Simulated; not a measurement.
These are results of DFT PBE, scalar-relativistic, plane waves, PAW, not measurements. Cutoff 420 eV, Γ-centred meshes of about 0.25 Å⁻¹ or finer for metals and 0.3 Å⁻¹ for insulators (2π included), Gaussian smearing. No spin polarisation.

All energies are static (0 K, no zero-point motion).

Two forms of Ga₂Sn₂O₃ were relaxed alike.

A. Space group P4mm (No. 99), tetragonal, a = 3.923 Å, c = 9.076 Å. Ga on its first site is surrounded by 4 O at 2.20 Å and 1 Sn at 2.70 Å; Ga on its second site has 1 O at 1.86 Å and 4 Sn at 2.86 Å; Sn on its first site has 1 O at 1.92 Å and 4 O at 2.16 Å; Sn on its second site has 5 Ga at 2.70–2.86 Å; around O on a site of symmetry 2mm lie 2 Sn at 2.16 Å and 2 Ga at 2.20 Å; 1 more site not described.

B. Space group I2_13 (No. 199), cubic, a = 8.987 Å. Ga has 3 O at 2.22 Å; Sn has 3 O at 2.15 Å; O has 2 Sn at 2.15 Å, 2 Ga at 2.22 Å and 4 O at 2.75 Å.

Question: Which form is favoured at zero pressure, and by what margin per atom?

Answer: B is lower, by 28 meV/atom. A has space group P4mm (No. 99), 20.0 Å³/atom and no gap on its mesh; B has space group I2_13 (No. 199), 25.9 Å³/atom and a gap of 1.52 eV. Counting O atoms around Ga and Sn (those within 1.25 times the shortest such distance or 1.15 times the sum of covalent radii, 1.27 where that leaves under three; a plus sign parts nearer from farther groups; the shortest distance is added where it exceeds 1.18 times the sum of covalent radii; a slash parts the counts of unlike sites), A has Ga 1/4, Sn 1+4/4+4 from 3.8 Å and B has Ga 3, Sn 3. The lower one is the more open, so pressure narrows the difference. Both come from trial cells of a structure search, whose lowest cell (R-3m, 17.3 Å³/atom) lies 161 meV/atom below the lower of the two.

For metals, differences of a few meV/atom aren't resolved. Kohn–Sham gaps at this level usually fall short of measured ones. Cells relaxed within their symmetry can be saddle points. Some candidate types were left out of the draw beforehand, so a known form may be missing.

Cost: 3 of the runs behind this (PBE cell relaxation; inputs of 7 to 14 atoms) took 3.2 to 7.7 min of wall time each, on one thread of Arm Neoverse V2. Launch command: `dft run input.yaml --threads 1 --pin off --max-ram 2560MiB --backend cpu --events-out ev --progress --plain --runs-dir out`. The hosts were shared, so the times are rough. The program was a development build.
